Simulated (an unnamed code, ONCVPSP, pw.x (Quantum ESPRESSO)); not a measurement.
## Equation-of-state test of one ONCV potential (strontium (Sr))

- Element: Sr (Z = 38)
- Generator: ONCVPSP 4.0.1
- Type: optimised norm-conserving Vanderbilt (ONCV)
- Functional: PBE
- Relativity: scalar-relativistic
- Frozen core: [Ar] 3d10 4s2
- Valence charge: 8
- Reference configuration: 4p6 5s2
- Partial waves: 5s: rc 3.40 bohr, ncon 3, nbas 6, qcut 1.9 1/bohr, 2 projectors, debl 1.8 Ha; 4p: rc 2.45 bohr, ncon 4, nbas 7, qcut 6.3 1/bohr, 2 projectors, debl 3.6 Ha; d scattering state at 0.11 Ha: rc 2.65 bohr, ncon 3, nbas 6, qcut 3.5 1/bohr, 2 projectors, debl 1.5 Ha
- Local potential: polynomial inside 2.00 bohr (lpopt 3, dvloc0 0 Ha)
- Core correction: Teter function, fcfact 3.75, rcfact 1

In the d channel the program set the typed energies aside and used 0.050, 1.550 Ha.

Atomic tests: cutoffs needed: 8.1 Ha and 10.0 Ha (the cutoffs (Ha) at which the residual kinetic energy of the hardest occupied pseudo-wave falls to 1 and 0.1 mHa per electron); ghost test: no bound ghost flagged; GHOST(+) flagged for s at 24.7 eV; largest excitation error: +40 meV (all-electron minus pseudo) for 4p6 5s0, out of 4 test configurations.

Crystal test: bcc Sr in pw.x 7.5, no spin, 10³ k-points, Fermi–Dirac smearing 0.01 Ry, cutoffs 50/200 Ry. The reference is all-electron LAPW (unnamed code) with the same functional, mesh and smearing; V0 and B0 come from Birch–Murnaghan fits to the pressures at five volumes. Errors are pseudo minus all-electron; Δ is the rms difference of the E(V) curves that follow from these fits, minima aligned, over ±6 % about the mean V0. Mesh and smearing are coarse, so the numbers serve the comparison and aren't converged zero-temperature values; the lattice is a test structure that the element need not adopt.

| V (Å³/atom) | P all-electron (GPa) | P pseudo (GPa) |
| --- | --- | --- |
| 51.857 | 0.64 | 0.60 |
| 53.221 | 0.31 | 0.28 |
| 54.586 | 0.01 | -0.02 |
| 55.951 | -0.27 | -0.29 |
| 57.315 | -0.51 | -0.53 |

All-electron: a0 = 4.780 Å (V0 = 54.61 Å³/atom), B0 = 11.4 GPa.

Pseudopotential: mean pressure error (GPa): -0.03; a0 (Å): 4.776; a0 error (%): -0.08; B0 error (%): -1.1; Δ (meV/atom): 0.3. The generator flags a localised state at positive energy (s at 25 eV).

**Question.** At the middle volume, how do free energy and pressure move when the wave cutoff is lowered (ecutrho kept at four times it)?

**Answer.**

| cutoff (Ry) | shift of F (meV/atom) | shift of P (GPa) |
| --- | --- | --- |
| 22 | +7.9 | -0.11 |
| 30 | +2.8 | +0.00 |
| 40 | +0.3 | +0.00 |

The 8 pw.x runs together took about 45 s on one core of a shared server CPU.
